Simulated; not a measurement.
Yb, simple cubic: geometry optimisation

The calculation used DFT, LDA (PW92), plane waves (420 eV) with PAW, scalar-relativistic. (PAW data from PBE, frozen cores regenerated.)

k-point mesh 9×9×9, Fermi-Dirac smearing 0.1 eV, no spin polarisation. Cell and atoms relax.

Starting structure:

```yaml
crystal:
  lattice:
    - [3.5458978789, 0.0, 0.0]
    - [0.0, 3.5458978789, 0.0]
    - [0.0, 0.0, 3.5458978789]
  atoms:
    - { symbol: Yb, position: [0.0, 0.0, 0.0] }
hamiltonian:
  xc: lda
  pseudopotentials:
    kind: paw
    paw:
      Yb: "pseudopotentials/Yb.paw"
basis:
  ecutwfc: 420
  fft_grid_basis: typed
kpoints:
  mp_grid: { grid: [9, 9, 9], shift: [0, 0, 0] }
magnetization:
  spin_polarized: false
scf:
  occupations: { method: fermi_dirac, width: 0.1 }
relax:
  max_steps: 60
  f_tol: 0.01
  cell: {}
output:
  write_density: true
  write_potential: true
  elf: true
  volumetric_format: npy
```

Q: What cell does the relaxation end in?

A: Pm-3m with a = 3.129 Å; 30.64 Å³ per atom against 44.58 at the start (-31.3 %).

Q: How much energy does the relaxation gain?

A: 185.5 meV per atom.

The run behind this took 5.8 s on 2 threads (processor not recorded). The program was a development build.
